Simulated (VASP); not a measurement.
A run of VASP 6.6.1 is set up as follows.

INCAR

```
SYSTEM = Si12Ni2H
PREC     = Accurate       ! precision mode
ENCUT    = 520            ! plane-wave cutoff, eV
EDIFF    = 1E-6           ! SCF threshold, eV
ISMEAR   = 1              ! smearing method
SIGMA    = 0.1            ! smearing width, eV
LREAL    = .False.        ! projectors in reciprocal space
LASPH    = .True.         ! aspherical terms in the spheres
NELM     = 120            ! most SCF steps
ALGO     = Normal         ! electronic algorithm
ISIF     = 2              ! what is computed and relaxed
LWAVE    = .False.        ! write WAVECAR
LCHARG   = .False.        ! write CHGCAR
LDIPOL   = .True.       
IDIPOL   = 3            
DIPOL    = 0.5 0.5 0.524
GGA      = PE             ! functional
IVDW     = 12             ! dispersion correction
IBRION   = 2              ! ionic algorithm
NSW      = 90             ! ionic steps
EDIFFG   = -0.02          ! ionic threshold
KPAR     = 4
```

Contents of KPOINTS:

```
Automatic mesh
0
Gamma
  10 10 1
  0 0 0
```

Contents of POSCAR:

```
Si12Ni2H
1.0
    3.8324339100      0.0000000000      0.0000000000
   -1.9162169100      3.3189851700      0.0000000000
    0.0000000000      0.0000000000     30.4785902100
Si Ni H
12 2 1
Direct
    0.0000000000      0.0000000000      0.2460743700
    0.6666670000      0.3333330000      0.2717414400
    0.6666670000      0.3333330000      0.3487426300
    0.3333330000      0.6666670000      0.3744096900
    0.3333330000      0.6666670000      0.4514108800
    0.0000000000      0.0000000000      0.4770779500
    0.0000000000      0.0000000000      0.5540758700
    0.6666670000      0.3333330000      0.5797429300
    0.6666670000      0.3333330000      0.6519247500
    0.0000000000      1.0000000000      0.7023321800
    0.3333340000      0.6666660000      0.7527363400
    0.6666670000      0.3333330000      0.8031405000
    0.3333340000      0.6666660000      0.6771268300
    0.0000000000      1.0000000000      0.7779351500
    0.0000000000      0.0000000000      0.1968595000
```

Potentials or basis: VASP PAW PBE potentials, release 64 (Si, Ni, H).

Command:

```console
$ cat potpaw_PBE.64/Si/POTCAR potpaw_PBE.64/Ni/POTCAR potpaw_PBE.64/H/POTCAR > POTCAR
$ mpirun -np 4 vasp_std > vasp.out
```

(1) Predict the energy gained by relaxing.

(2) Estimate the dispersion energy per atom.

(3) Estimate the band gap on the k mesh.

Results:

(1) 12.1 meV/atom.

(2) -0.300 eV.

(3) none (metal or under the smearing width).

Timing: the PBE+D3(BJ) relaxation behind this (15 atoms in its input) needed 14 min of wall time on 4 MPI ranks of Intel Xeon 6975P-C (Granite Rapids). The host was shared with other jobs, which can slow a run.
